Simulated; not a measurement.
# Mo2Se4 sheet: single point, part 3 of 3

The task, for Mo2Se4 sheet: 7 runs in a chain (single point).

DFT r2SCAN, scalar-relativistic, plane waves, PAW, and further levels as typed in the inputs.

### 8 Single point: r2SCAN, no spin

The input, input.yaml:

```yaml
crystal:
  lattice:
    - [3.29, 0.0, 0.0]
    - [-1.645, 2.849224, 0.0]
    - [0.0, 0.0, 26.0083336]
  atoms:
    - { symbol: Se, position: [0.666667, 0.333333, 0.3075937168] }
    - { symbol: Mo, position: [0.333333, 0.666667, 0.3718567959] }
    - { symbol: Se, position: [0.666667, 0.333333, 0.4361069792] }
    - { symbol: Se, position: [0.333333, 0.666667, 0.5638930208] }
    - { symbol: Mo, position: [0.666667, 0.333333, 0.6281432041] }
    - { symbol: Se, position: [0.333333, 0.666667, 0.6924062832] }
scf:
  occupations: { method: fixed }
  n_extra_bands: 6
output:
  write_density: true
  write_potential: true
  elf: true
  volumetric_format: npy
kpoints:
  mp_grid: { grid: [12, 12, 1] }
efield:
  axis: 3
  dipole_correction: true
hamiltonian:
  xc: r2scan
```

Started as:

```bash
$ dft run input.yaml --threads 2 --pin off --max-ram 6144MiB --backend cpu --events-out ev --progress --plain --runs-dir out
```

The log of the run:

```text
Warning: the atoms were moved onto the symmetric positions of the space group found under crystal.symmetry.tolerance 1.0e-5 (fractional; no operation is sought that the atoms, as they stand in a round, miss by more than twice it, and no atom is moved by as much as it), and the run uses the moved positions. Before a round's move an operation carried an atom to 3.29e-6 Å from where it should land, the largest such distance. Atom 0 (counting from 0) moved farthest, by 1.90e-6 Å; the longest move in fractions of the cell, of whichever atom, is 0.04 of the tolerance, in 1 round. To run the atoms as typed, lower crystal.symmetry.tolerance until the operations that they miss are no longer found, or set crystal.symmetry.detect: false (a key that needs symmetry detection or time reversal refuses this as the deck is read). The positions used, in the order of the run's atom list: position: [0.6666666666666666, 0.3333333333333333, 0.3075937168]; position: [0.3333333333333333, 0.6666666666666666, 0.3718567959]; position: [0.6666666666666666, 0.3333333333333333, 0.4361069792]; position: [0.3333333333333333, 0.6666666666666666, 0.5638930208]; position: [0.6666666666666666, 0.3333333333333333, 0.6281432041]; position: [0.3333333333333333, 0.6666666666666666, 0.6924062832]; The lattice was moved too: crystal.lattice keeps the space group found at crystal.symmetry.tolerance 1.0e-5 only nearly: the operation that it misses by the most changes a squared length by the fraction 2.56e-7. The run uses the lattice that is a stretch of the typed one, with no rotation, onto the one that keeps every operation to a double's rounding (on a very oblique basis the stretch itself rounds by more); the deck's lattice vector that moved farthest moved by 2.43e-7 Å. To run the lattice as typed, set crystal.symmetry.tolerance under 2.56e-7, the least fraction by which an operation that the lattice misses changes a squared length (the same key also sets how far an atom may lie from its image, so lowering it can lose operations that the atoms keep only within it), or set crystal.symmetry.detect: false, as for the atoms. crystal.lattice made exact, in Å and degrees: [[3.2900002433815514, 0.0, 0.0], [-1.6450001216907757, 2.8492237892254093, 0.0], [0.0, 0.0, 26.0083336]]. Pasted over the deck's crystal.lattice, beside positions in fractional coordinates, it runs the same cell (given as lengths and angles, that cell in the form's own orientation, a rigid turn of the misfit's size from the one run here, for which a checkpoint.post_process_only pass over this run's state can be refused: where this run relaxes nothing, give such a pass this deck's own crystal.lattice, as typed; behind a relaxation, as crystal.lattice, the state's own cell, identity.cell in its checkpoint.json), and a matrix so pasted ends this notice, except on a very skew basis of the lattice, where the rounding of the pasted numbers themselves can read as a misfit: the cell is then moved again, and that move is told again. The lattice as run is in this notice's lattice.as_run_ang field (Run.prep()["deck_notices"] in Python, the deck_notice line of an events file, deck_notices of dft run --dry-run=json, or deck_notices in record.json in the deck's checkpoint.write directory).
Warning: RAYON_NUM_THREADS=2 ignored (pool sized by the plan → 2); use --threads N
scf.n_extra_bands = 6 over 46 filled bands (N_el = 92.0): the run solves 52 bands
Engine: dft, x86_64-unknown-linux-gnu
Pseudopotentials: kind: paw
Pseudopotential: Se, paw, valence charge 16, recommended cutoff 500 eV (meta_gga), Se.paw
Pseudopotential: Mo, paw, valence charge 14, recommended cutoff 500 eV (meta_gga), Mo.paw
Functional definition: r2SCAN
  parameter k0 = 0.174
  parameter k1 = 0.065
  parameter a1 = 4.9479
  exchange = r2scan_x(k0 = k0, k1 = k1, a1 = a1)
  correlation = r2scan_c
Crystal: 6 atoms, lattice volume = 243.801 Å³
Basis set: ecut = 500 eV, 6065 PW (Γ), exchange–correlation on 96×96×768 points (64 copies of the dense FFT grid, shifted against one another)
Bands: 52, of which v1, the nominal top of the filled ones, is band 46 counted from 1 (45 counted from 0)
Symmetry: 6 space group operations
k-points: 19 of 144 (time reversal used)
Non-local potential: Se, projectors of the file, l = 0: 2, l = 1: 2, l = 2: 3, l = 3: 1
Non-local potential: Mo, projectors of the file, l = 0: 3, l = 1: 2, l = 2: 2, l = 3: 1
PAW form: soft (Blöchl's): semilocal exchange-correlation on the pseudo side does not see the compensation charge
PAW frozen core: Se, regenerated for the run's functional (the file was generated under x = pbe(κ = 0.804, μ = 0.2195149727645171), c = pbe(β = 0.06672455060314922))
PAW frozen core: Mo, regenerated for the run's functional (the file was generated under x = pbe(κ = 0.804, μ = 0.2195149727645171), c = pbe(β = 0.06672455060314922))
PAW one-centre angular grid: Se, 590 points (default); XC on 160 Gauss nodes
PAW one-centre angular grid: Mo, 590 points (default); XC on 160 Gauss nodes
Initial density: superposition of atomic densities (neutral atoms: chi_scale 0, normalization atom), corrected by the library's trained network
Initial wavefunctions: pseudopotential atomic-orbital guess
Functional: x = r2scan, c = r2scan; τ floored in thin density (d = 2e-4 eV/Å³)
SCF iter   1: F=—  HF=-31852.107122 eV  |F-HF|=—  |Δ(HF+E_count)|=         —  Δρ=9.10e-3  dr2=5.43e-1  dr2_τ=6.79e-2  ethr=1.77e-3  p=0.000 e·Å  D=2.37e-13 V/Å  ΔV_dip=-0.00 eV  dr2_dipole=1.99e-7  V_vac-E_F(+/−)=5.02/5.02 eV  ⟨swp⟩=5.0  Hψ=3245  notcnv=0  defer=54
efield: sawtooth ramp at fractional position 0.9500 (placed from the atoms, in the widest stretch of the axis that holds none; the zero of the levels goes with the place), width 0.1000; the density the first Hamiltonian is built on has a dipole p = 0.000 e·Å; the dipole correction subtracts the counter field D = 2.37e-13 V/Å, which shifts the + side's vacuum level by -0.00 eV against the − side's; the planar-averaged density in the ramp window peaks in size at 2.2e-5 e/Å³
preconditioner: auto → Resta (q_TF=auto, 2.319 Å⁻¹)  ε∞=4.3  [insulator: Δε(μ)=1.427 eV  Ē_g=7.862 eV  n_scr=48 (ndim 8)  ℏωp=14.3 eV  f_vac=0.498  ε∞_Penn≈4.3  vacuum switching on, ρ_ref=4.5e-3 e/Å³]
SCF iter   2: F=—  HF=-31852.142312 eV  |F-HF|=—  |Δ(HF+E_count)|=   3.52e-2  Δρ=5.69e-3  dr2=1.87e-1  dr2_τ=3.38e-2  ethr=5.90e-4  p=0.000 e·Å  D=6.44e-5 V/Å  ΔV_dip=-0.00 eV  dr2_dipole=2.69e-7  V_vac-E_F(+/−)=5.56/5.56 eV  ⟨swp⟩=2.6  Hψ=1540  notcnv=0  defer=60  κ⁻¹=1.0e0(r=1)
SCF iter   3: F=—  HF=-31852.125455 eV  |F-HF|=—  |Δ(HF+E_count)|=   1.69e-2  Δρ=2.10e-3  dr2=4.65e-3  dr2_τ=2.98e-4  ethr=2.03e-4  p=0.000 e·Å  D=1.76e-5 V/Å  ΔV_dip=-0.00 eV  dr2_dipole=1.81e-9  V_vac-E_F(+/−)=5.39/5.39 eV  ⟨swp⟩=2.0  Hψ=1230  notcnv=0  defer=73  κ⁻¹=6.3e-3(r=2)
SCF iter   4: F=—  HF=-31852.128531 eV  |F-HF|=—  |Δ(HF+E_count)|=   3.08e-3  Δρ=1.08e-3  dr2=1.19e-3  dr2_τ=9.07e-5  ethr=5.06e-6  p=0.000 e·Å  D=7.94e-6 V/Å  ΔV_dip=-0.00 eV  dr2_dipole=3.55e-10  V_vac-E_F(+/−)=5.41/5.41 eV  ⟨swp⟩=3.0  Hψ=1552  notcnv=0  defer=76  κ⁻¹=6.3e-4(r=3)
SCF iter   5: F=—  HF=-31852.130092 eV  |F-HF|=—  |Δ(HF+E_count)|=   1.56e-3  Δρ=2.76e-4  dr2=2.55e-4  dr2_τ=1.96e-5  ethr=1.30e-6  p=0.000 e·Å  D=2.90e-6 V/Å  ΔV_dip=-0.00 eV  dr2_dipole=4.21e-10  V_vac-E_F(+/−)=5.41/5.41 eV  ⟨swp⟩=2.0  Hψ=1443  notcnv=0  defer=76  κ⁻¹=3.1e-4(r=4)
SCF iter   6: F=—  HF=-31852.130141 eV  |F-HF|=—  |Δ(HF+E_count)|=   4.90e-5  Δρ=1.00e-4  dr2=4.42e-5  dr2_τ=2.53e-6  ethr=2.77e-7  p=-0.000 e·Å  D=-1.07e-6 V/Å  ΔV_dip=0.00 eV  dr2_dipole=6.37e-11  V_vac-E_F(+/−)=5.41/5.41 eV  ⟨swp⟩=2.0  Hψ=1234  notcnv=0  defer=74  κ⁻¹=6.4e-6(r=5)
SCF iter   7: F=—  HF=-31852.130309 eV  |F-HF|=—  |Δ(HF+E_count)|=   1.69e-4  Δρ=4.26e-5  dr2=2.59e-6  dr2_τ=1.67e-7  ethr=4.81e-8  p=-0.000 e·Å  D=-2.65e-7 V/Å  ΔV_dip=0.00 eV  dr2_dipole=3.56e-12  V_vac-E_F(+/−)=5.42/5.42 eV  ⟨swp⟩=2.0  Hψ=1301  notcnv=0  defer=74  κ⁻¹=1.4e-6(r=6)
SCF iter   8: F=—  HF=-31852.130322 eV  |F-HF|=—  |Δ(HF+E_count)|=   1.25e-5  Δρ=1.41e-5  dr2=1.21e-6  dr2_τ=5.87e-8  ethr=2.81e-9  p=-0.000 e·Å  D=-2.58e-7 V/Å  ΔV_dip=0.00 eV  dr2_dipole=3.36e-13  V_vac-E_F(+/−)=5.42/5.42 eV  ⟨swp⟩=2.7  Hψ=1471  notcnv=0  defer=74  κ⁻¹=6.7e-8(r=7)
SCF iter   9: F=—  HF=-31852.130322 eV  |F-HF|=—  |Δ(HF+E_count)|=   1.19e-7  Δρ=4.89e-6  dr2=1.20e-7  dr2_τ=4.96e-9  ethr=1.32e-9  p=-0.000 e·Å  D=-2.69e-7 V/Å  ΔV_dip=0.00 eV  dr2_dipole=4.12e-13  V_vac-E_F(+/−)=5.42/5.42 eV  ⟨swp⟩=2.0  Hψ=1240  notcnv=0  defer=74  κ⁻¹=1.3e-8(r=8)
SCF iter  10: F=-31852.130322 eV  HF=-31852.130322 eV  |F-HF|=8.37e-9  |Δ(HF+E_count)|=   1.33e-7  Δρ=1.89e-6  dr2=2.68e-8  dr2_τ=7.69e-10  ethr=1.09e-10  p=-0.000 e·Å  D=-8.18e-8 V/Å  ΔV_dip=0.00 eV  dr2_dipole=9.47e-13  V_vac-E_F(+/−)=5.42/5.42 eV  ⟨swp⟩=10.7  Hψ=3310  notcnv=0
SCF 1 converged in 10 iterations: F = -31852.130322 eV  dr2 = 2.68e-8
WARN: The output density's exchange-correlation potential varies sharply where the density is thin. Do not read a vacuum level from v_tot or v_xc, or from such a field of the output density. On a cell that repeats whose density bears no net charge and no dipole along the vacuum's axis use v_es (v_loc + v_h of the components); under efield.dipole_correction with no amplitude use v_es + v_field, which holds any external_charges[].barrier, or the levels of the report's work_function block, which leave it out; under a non-zero efield.amplitude the vacuum is tilted and has no level; on a cell that repeats and bears such a dipole with no correction it is tilted too, and efield.dipole_correction with no amplitude gives each side of its ramp a level where efield: is served; in a cell that repeats whose density bears a net charge (total_charge, or a fill off its count) it is curved and has none; of a slab under crystal.periodic whose density bears no net charge use v_es, which has a level on each side, short of where the two are joined; of another it falls or rises all the way out and has none; of a slab beside external_charges read slab_vacuum_level instead, which it has where they leave it neutral. The grid or the basis barely resolves most such structure, and the values can differ between equally converged runs; as a rule a tighter scf.convergence.dr2_threshold does not remove it. Where the density itself ripples (under the LDA too) a higher basis.ecutwfc lessens it. The files hold the spikes' plane waves up to the density's cutoff. Files: v_tot_of_output_density and the like, and their columns of v_z.tsv (output.write_potential); v_xc_of_output_density and the like, and their columns of v_comp_z.tsv (output.write_potential_components). Measured: with its Gaussian average of σ = 0.25 Å subtracted twice, the exchange-correlation potential is over 0.1 eV at 1251 of the grid points where the equally averaged density (valence and model cores) is under 1e-3 e/Å³, and 0.256 eV at the most among them, at an averaged density of 2.2e-9 e/Å³. The input density's (outcome.potential() and, of a run that writes arrays, v_tot and v_xc) is over 0.1 eV, so measured, at 566 points of its own thin density, 0.250 eV at the most. See output.write_potential in the manual, Limitations
SCF converged after 10 iterations
Stability not checked: this state was not tested for a lower state beside it, because the mixer in use, unlike msr1, does not test its closes by its own steps (another_mixer; see scf.mixing.algorithm and scf.lower_state_search)
Free energy (F): -31852.130322 eV
Harris-Foulkes:  -31852.130322 eV  (|F-HF|=8.37e-9)
Internal energy: -31852.130322 eV  (E = F + TS)
E sigma→0 (E₀):  -31852.130322 eV
Fermi energy:    3.217676 eV
Dipole field:    D = -0.000001 V/Å  (p = -0.000002 e·Å, saw-weighted, corrected)
Work function:   Φ+ = 5.4189 eV   Φ− = 5.4188 eV
Levels:          The Fermi level and band energies are counted from a zero that moves with the ramp; work functions are not
--- Per-component energies (eV) ---
  E_band       = -2512.808847
  E_kinetic    = 1357.583633
  E_local      = -106247.745106  (includes V_loc(G=0)·N_el)
  E_nonlocal   = -2095.103308
  E_hartree    = 52408.701853
  E_xc         = -751.656539
  E_vxc        = -937.400138  (∫ρ·V_xc dr)
  E_paw        = -14135.008653  (= ΣΔE_a)
  E_vpaw       = 537.648792  (= ΣTr[D̂ρ^β])
  E_aug_tail   = -0.000815  (compensation charges beyond the density's cutoff)
  E_vtau       = 54.750336  (kinetic-family band-sum trace: ∫τ·v_τ [+ j·A + Jᵃ·Aᵃ] dr)
  E_efield     = 0.000000  (sawtooth field / dipole correction)
  E_vefield    = 0.000000  (∫n·V_field dr)
  E_ewald      = 37618.600103
  E_core_change = -7.501488  (= ΣΔE_core)
  E_smearing   = -0.000000  (= −TS)
  E_closure    = -0.000000  (closes the sum)
  Σ components = -31852.130322   (vs F -31852.130322, Δ=0.00e0)
--- Band table (eV; the first three rows and the last of 19) ---
  k-point 0: bands = ["-59.6695", "-59.6695", "-45.1134", "-45.1134", "-45.1133", "-45.1133", "-45.1092", "-45.1092", "-45.1092", "-45.1092", "-45.0751", "-45.0751", "-45.0750", "-45.0750", "-45.0678", "-45.0678", "-45.0678", "-45.0678", "-45.0591", "-45.0589", "-45.0503", "-45.0503", "-33.0852", "-33.0851", "-32.8941", "-32.8941", "-32.8941", "-32.8941", "-11.8141", "-11.7087", "-10.7657", "-10.6108", "-2.8280", "-2.3596", "0.6077", "0.8808", "0.8808", "0.8865", "0.8865", "1.6080", "1.9052", "1.9052", "1.9214", "1.9214", "2.6559", "3.2177", "6.1497", "6.1497", "6.1770", "6.1770", "6.3550", "6.3550"]
  k-point 1: bands = ["-59.6678", "-59.6677", "-45.1134", "-45.1133", "-45.1130", "-45.1130", "-45.1092", "-45.1092", "-45.1089", "-45.1089", "-45.0752", "-45.0752", "-45.0751", "-45.0750", "-45.0679", "-45.0679", "-45.0678", "-45.0678", "-45.0589", "-45.0587", "-45.0502", "-45.0502", "-33.0809", "-33.0808", "-32.9134", "-32.9134", "-32.8985", "-32.8984", "-11.7132", "-11.6085", "-10.7087", "-10.5578", "-2.7067", "-2.2389", "0.4250", "0.6264", "0.6363", "0.9787", "0.9868", "1.1430", "1.7394", "1.7579", "1.9541", "2.1741", "2.6518", "3.1323", "5.9245", "5.9302", "5.9817", "6.0400", "6.1835", "6.2675"]
  k-point 2: bands = ["-59.6630", "-59.6629", "-45.1133", "-45.1133", "-45.1121", "-45.1121", "-45.1092", "-45.1092", "-45.1080", "-45.1080", "-45.0755", "-45.0753", "-45.0753", "-45.0751", "-45.0682", "-45.0682", "-45.0679", "-45.0679", "-45.0585", "-45.0583", "-45.0497", "-45.0497", "-33.0691", "-33.0690", "-32.9660", "-32.9660", "-32.9104", "-32.9104", "-11.4240", "-11.3219", "-10.5454", "-10.4065", "-2.3812", "-1.9217", "-0.0310", "0.0096", "0.0281", "0.4696", "1.2501", "1.2665", "1.3468", "1.3686", "1.8476", "2.1701", "2.5486", "2.7931", "5.2808", "5.4869", "5.6572", "5.8330", "5.8571", "5.9266"]
  k-point 18: bands = ["-59.6400", "-59.6399", "-45.1108", "-45.1108", "-45.1102", "-45.1102", "-45.1064", "-45.1064", "-45.1061", "-45.1061", "-45.0768", "-45.0766", "-45.0759", "-45.0759", "-45.0693", "-45.0693", "-45.0686", "-45.0686", "-45.0563", "-45.0563", "-45.0476", "-45.0476", "-33.1082", "-33.1081", "-33.0726", "-33.0725", "-33.0124", "-33.0124", "-9.5860", "-9.5860", "-9.5073", "-9.5073", "-2.1997", "-2.1258", "-1.6620", "-1.6620", "-1.0897", "-0.9806", "-0.5096", "-0.5096", "0.0035", "0.0035", "0.8282", "0.8282", "3.0816", "3.1558", "4.7495", "4.7495", "5.6398", "6.0606", "6.3919", "6.3920"]
```

Run time: 22 s. Hardware: 2 threads of Intel Xeon Platinum 8375C at 2.90GHz (Ice Lake), shared host; peak memory 1 GiB.

Density in a lattice plane of the grid's cell (edges 3.29 and 26.01 Å, at 0.333 of the third edge), which holds Se and Mo.

Ten even steps from '0' (0.00 e/Å³) to '9' (26.43 e/Å³):
```
000000
000000
000000
000000
000000
000000
000010
000000
000000
000000
000040
000000
000000
000191
000000
000000
000000
000000
000000
000000
```
Columns run along the first of these edges and rows up along the second, over one cell in 6 and 20 even steps from the bottom left corner. Atoms in the plane (fractional): Se at (0.67, 0.31), Se at (0.67, 0.44), Mo at (0.67, 0.63).

ELF in the same plane.

Values, 12 rows by 6 columns:
```
0.00 0.00 0.00 0.00 0.00 0.00
0.00 0.00 0.00 0.00 0.00 0.00
0.28 0.50 0.29 0.04 0.01 0.03
0.54 0.64 0.52 0.24 0.31 0.23
0.62 0.67 0.60 0.28 0.21 0.26
0.03 0.05 0.03 0.14 0.30 0.14
0.62 0.17 0.61 0.72 0.49 0.72
0.54 0.14 0.52 0.73 0.62 0.73
0.28 0.02 0.29 0.77 0.85 0.77
0.00 0.00 0.00 0.00 0.00 0.00
0.00 0.00 0.00 0.00 0.00 0.00
0.00 0.00 0.00 0.00 0.00 0.00
```
Columns run along the first of these edges and rows up along the second, over one cell in 6 and 12 even steps from the bottom left corner. Atoms in the plane (fractional): Se at (0.67, 0.31), Se at (0.67, 0.44), Mo at (0.67, 0.63).

Both are smooth fields of the valence electrons: close to the nuclei they are not physical.

Outside the cores ELF peaks at 0.90 beside Se, off the lines to its neighbours, 1.1 Å from Se; 0.80 on the Se–Mo line, 0.9 Å from Se.

### 9 The runs side by side

The summary covers parts 1 to 3.

```
step                         level  energy above the lowest (eV)  gap on the mesh (eV)  time
   2                        r2SCAN                         0.152                  0.91  24 s
   3  PBE with spin-orbit coupling                         0.134                  0.78  78 s
   4                        r2SCAN                         0.080                  1.09  18 s
   5  PBE with spin-orbit coupling                         0.068                  0.95  90 s
   6                        r2SCAN                         0.012                  1.36  19 s
   7  PBE with spin-orbit coupling                         0.000                  1.22  72 s
   8                        r2SCAN                         0.000                  1.46  22 s
```

Energies compare only among runs of one formula, size, charge, level and basis; each such set counts from its lowest member.

The rows set the runs side by side; convergence of the settings was not tested in this session.

The gaps are Kohn-Sham values of a semilocal functional, not quasiparticle or optical gaps. Such gaps usually fall short of the measured ones.
